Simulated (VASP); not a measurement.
# BeS, band gap: which settings are enough?

BeS, F-43m (no. 216), 2 atoms in the cell. TB-mBJ; PAW potentials S, Be_sv (PBE set). VASP 6.6.1.

Wanted: smallest gap over path and mesh within 0.02 eV; direct gap, path and mesh within 0.02 eV.

POSCAR:
```
BeS
1.0
    0.0000000000      2.4250000000      2.4250000000
    2.4250000000      0.0000000000      2.4250000000
    2.4250000000      2.4250000000      0.0000000000
S Be
1 1
Direct
    0.7500000000      0.7500000000      0.7500000000
    0.0000000000      0.0000000000      0.0000000000
```

The series start from ENCUT (eV): 520; k mesh: 6 x 6 x 6; Potential files: S, Be; PREC: Accurate; LASPH: yes; EDIFF (eV): 1e-6; mixing and start: Broyden, LMIXTAU. Each series keeps the choices made before it, and each single choice may use up half of a tolerance. Times cover all steps of a run.

## ENCUT (eV)

| ENCUT (eV) | Smallest gap over path and mesh (eV) | Direct gap, path and mesh (eV) | Time (s) |
|---|---|---|---|
| 300 | 4.330 | 6.767 | 6.0 |
| 350 | 4.331 | 6.768 | 7.3 |
| 400 | 4.338 | 6.772 | 7.9 |
| 450 | 4.345 | 6.777 | 8.0 |
| 520 | 4.351 | 6.782 | 16 |
| 600 | 4.354 | 6.783 | 12 |
| 700 | 4.354 | 6.783 | 15 |
| 800 (reference) | 4.353 | 6.782 | 16 |

Chosen: 450, the loosest value from which every tighter one stays within half of the tolerance.

## k mesh

| k mesh | Smallest gap over path and mesh (eV) | Direct gap, path and mesh (eV) | Time (s) |
|---|---|---|---|
| 4 x 4 x 4 | 4.358 | 6.789 | 7.9 |
| 6 x 6 x 6 | 4.345 | 6.777 | 8.0 |
| 8 x 8 x 8 | 4.344 | 6.776 | 9.5 |
| 12 x 12 x 12 (reference) | 4.344 | 6.776 | 12 |

Chosen: 6 x 6 x 6.

## Potential files

| Potential files | Smallest gap over path and mesh (eV) | Direct gap, path and mesh (eV) | Time (s) |
|---|---|---|---|
| S, Be | 4.345 | 6.777 | 8.0 |
| S, Be_sv (reference) | 4.343 | 6.729 | 8.2 |

Chosen: S, Be_sv; the one before it in the list is off by more than half of the tolerance.

## PREC

| PREC | Smallest gap over path and mesh (eV) | Direct gap, path and mesh (eV) | Time (s) |
|---|---|---|---|
| Low | 4.647 | 6.995 | 5.6 |
| Normal | 4.436 | 6.811 | 7.3 |
| Accurate (reference) | 4.343 | 6.729 | 8.2 |

Chosen: Accurate; the one before it in the list is off by more than half of the tolerance.

## LASPH

| LASPH | Smallest gap over path and mesh (eV) | Direct gap, path and mesh (eV) | Time (s) |
|---|---|---|---|
| no | 4.343 | 6.729 | 7.2 |
| yes (reference) | 4.343 | 6.729 | 8.2 |

Chosen: no.

## EDIFF (eV)

| EDIFF (eV) | Smallest gap over path and mesh (eV) | Direct gap, path and mesh (eV) | Time (s) |
|---|---|---|---|
| 0.001 | 4.343 | 6.728 | 4.9 |
| 0.0001 | 4.343 | 6.728 | 5.8 |
| 1e-5 | 4.343 | 6.729 | 5.7 |
| 1e-6 | 4.343 | 6.729 | 7.2 |
| 1e-7 (reference) | 4.343 | 6.729 | 10 |

Chosen: 0.001.

## Mixing and start

| Mixing and start | Smallest gap over path and mesh (eV) | Direct gap, path and mesh (eV) | Time (s) |
|---|---|---|---|
| Broyden, LMIXTAU | 4.343 | 6.728 | 4.9 |
| LMIXTAU off | 4.341 | 6.727 | 7.1 |
| IMIX 1, AMIX 0.2 | 4.341 | 6.727 | 6.0 |
| IMIX 1, AMIX 0.4 | 4.342 | 6.728 | 5.1 |
| AMIX 0.2 | 4.342 | 6.727 | 3.9 |
| ALGO Fast | 4.339 | 6.725 | 4.7 |
| no PBE start | 4.343 | 6.728 | 5.5 |

Chosen: Broyden, LMIXTAU; no other choice that stays within half of the tolerance saves 30 % of the time.

Also changed on the way: bands in all (NBANDS): 12.

## All choices together

| Input | Smallest gap over path and mesh (eV) | Direct gap, path and mesh (eV) | Time (s) |
|---|---|---|---|
| program defaults, coarse mesh (naive) | 4.395 | 6.825 | 2.5 |
| chosen settings | 4.343 | 6.728 | 4.9 |
| reference settings throughout | 4.348 | 6.734 | 24 |

The tolerance is met.

## The input

INCAR.step1:
```
SYSTEM = BeS
PREC = Accurate
ENCUT = 450
EDIFF = 1E-5
ISMEAR = 0
SIGMA = 0.02
LREAL = .FALSE.
LASPH = .TRUE.
GGA_COMPAT = .FALSE.
ALGO = Normal
NELM = 150
ISIF = 2
LWAVE = .TRUE.
LCHARG = .FALSE.
GGA = PE
NBANDS = 12
KPAR = 4
```

INCAR.step2:
```
SYSTEM = BeS
PREC = Accurate
ENCUT = 450
EDIFF = 0.001
ISMEAR = 0
SIGMA = 0.02
LREAL = .FALSE.
LASPH = .FALSE.
GGA_COMPAT = .FALSE.
ALGO = Normal
NELM = 300
ISIF = 0
LWAVE = .FALSE.
LCHARG = .FALSE.
ISTART = 1
METAGGA = MBJ
NBANDS = 12
LMIXTAU = .TRUE.
KPAR = 4
```

KPOINTS:
```
Automatic mesh
0
Gamma
  6 6 6
  0 0 0
```

KPOINTS_OPT:
```
path GXWKGLUWLK,UX
4
line-mode
reciprocal
 0.0000000000  0.0000000000  0.0000000000  G
 0.5000000000  0.0000000000  0.5000000000  X

 0.5000000000  0.0000000000  0.5000000000  X
 0.5000000000  0.2500000000  0.7500000000  W

 0.5000000000  0.2500000000  0.7500000000  W
 0.3750000000  0.3750000000  0.7500000000  K

 0.3750000000  0.3750000000  0.7500000000  K
 0.0000000000  0.0000000000  0.0000000000  G

 0.0000000000  0.0000000000  0.0000000000  G
 0.5000000000  0.5000000000  0.5000000000  L

 0.5000000000  0.5000000000  0.5000000000  L
 0.6250000000  0.2500000000  0.6250000000  U

 0.6250000000  0.2500000000  0.6250000000  U
 0.5000000000  0.2500000000  0.7500000000  W

 0.5000000000  0.2500000000  0.7500000000  W
 0.5000000000  0.5000000000  0.5000000000  L

 0.5000000000  0.5000000000  0.5000000000  L
 0.3750000000  0.3750000000  0.7500000000  K

 0.6250000000  0.2500000000  0.6250000000  U
 0.5000000000  0.0000000000  0.5000000000  X
```

Commands (each step's output is kept before the next begins):
```
cat potpaw_PBE.64/S/POTCAR potpaw_PBE.64/Be_sv/POTCAR > POTCAR
cp INCAR.step1 INCAR
mpirun -np 4 vasp_std > vasp.out
cp INCAR.step2 INCAR
mpirun -np 4 vasp_std > vasp.out
```

Limits: With a threshold this loose another algorithm can end at slightly other gaps.

The chosen input took VASP 6.6.1 4.9 s on 4 cores (Intel Xeon 6975P-C (Granite Rapids)), a shared host.

## An input that fails: ICHARG 11

VASP's message: ERROR: charge density could not be read from file CHGCAR for ICHARG>10.

Changes against the starting input:
```
(step 2)
+ ICHARG = 11
```
